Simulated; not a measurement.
N-14 nuclear quadrupole resonance in TaNO

Cell: a COD entry, ions relaxed with PBE at fixed cell.

Space group P2_1/c (No. 14); a = 4.9900, b = 5.0500, c = 5.2000 Å, β = 99.80°.

```
site  Wyckoff  site symmetry       x       y       z
  Ta       4e              1  0.2938  0.0456  0.2159
   N       4e              1  0.4428  0.7559  0.4798
   O       4e              1  0.0621  0.3258  0.3467
```

One atom of each set is listed.

Level of theory: DFT, r2SCAN, plane waves and PAW, scalar-relativistic, 500 eV cutoff, Γ-centred 6×6×6 k-points, Fermi–Dirac smearing 0.02 eV.

N-14: I = 1, Q = 20.44 mb (year-2017 value). Static lattice, zero field.

(1) The simulated lines lie at 0.140, 0.335, 0.476 MHz. What are |C_Q|, η and |V_zz| at N?

## Answers

(1) For I = 1 the lines are ν± = (3/4)|C_Q|(1 ± η/3) and ν₀ = |C_Q|η/2. Here |C_Q| = 0.541 MHz, η = 0.52 and |V_zz| = 1.09 × 10²¹ V/m². The calculation gives V_zz positive; the lines don't show the sign. The site has 4 Ta at 2.06–2.17 Å.

Without spin–orbit coupling the gradients at and beside Ta can be off by some per cent, at some sites by more.

Time and hardware: the run behind this (12 atoms in its input) took 33 s on 4 threads of Intel Xeon Platinum 8259CL (Skylake/Cascade Lake), with a peak memory of 1.2 GiB. The host was shared, so the time is rough. The program was a development build.
